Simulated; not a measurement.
rocksalt-structured OsSb

The computed numbers are results of PBE, scalar-relativistic (no spin polarisation) in a plane-wave PAW code at 420 eV, Γ-centred 12×12×12 mesh, 0.05 eV Gaussian smearing; PAW files: the program's generated set soft_2.

```yaml
crystal:
  lattice:
    - [0.00000, 2.71362, 2.71362]
    - [2.71362, 0.00000, 2.71362]
    - [2.71362, 2.71362, 0.00000]
  atoms:
    - { symbol: Os, position: [0.50000, 0.50000, 0.50000] }
    - { symbol: Sb, position: [0.00000, 0.00000, 0.00000] }
```

The cell came from substitution into a structure type; no database entry of this phase was matched, which doesn't show that none exists.

The geometry was relaxed with PBE and stays fixed; the gap of the first row includes a band path, the others are on their meshes. A negative pressure means that the level wants a smaller cell.

```csv
level,k-mesh,gap (eV),P (GPa),rough cost (core-min)
PBE,12×12×12,metal,-0.1,–
```

Question: One more run on this cell gave a gap of zero (metallic), a pressure of -5.9 GPa. Which level was it?
A. PBE with spin–orbit coupling (12×12×12)
B. r²SCAN (12×12×12, 500 eV)
C. LDA (12×12×12)
D. PBEsol (12×12×12)

Answer: D.

Question: One more run on this cell gave a gap of zero (metallic), a pressure of -3.4 GPa. Which level was it?
A. LDA (12×12×12)
B. PBE with spin–orbit coupling (12×12×12)
C. PBEsol (12×12×12)
D. r²SCAN (12×12×12, 500 eV)

Answer: D.

The levels offered and not asked for:
```tsv
level	k-mesh	gap (eV)	P (GPa)	rough cost (core-min)
LDA	12×12×12	metal	-8.8	0.1
PBE with spin–orbit coupling	12×12×12	metal	1.5	0.8
```

**Why the levels differ.**

To first order a pressure P at this geometry moves the equilibrium volume by ΔV/V ≈ P/B0, with B0 = 151 GPa from PBE's equation of state: PBE with spin–orbit coupling 1.50/150.7 = +1.0 %, about 20.2 Å³/atom; r²SCAN −3.44/150.7 = −2.3 %, about 19.5 Å³/atom; PBEsol −5.90/150.7 = −3.9 %, about 19.2 Å³/atom; LDA −8.83/150.7 = −5.9 %, about 18.8 Å³/atom (from 19.98). These are estimates, not relaxations.

The pressures rise from LDA over PBEsol to PBE. The gradient terms favour an uneven density and so weaken the binding; PBEsol's are smaller than PBE's, and LDA has none.

The cell is a metal with an odd number of electrons, and spin polarisation wasn't tried.

Pressures are a third of the stress tensor's trace; costs are rough, on shared cores (Arm Neoverse N1).
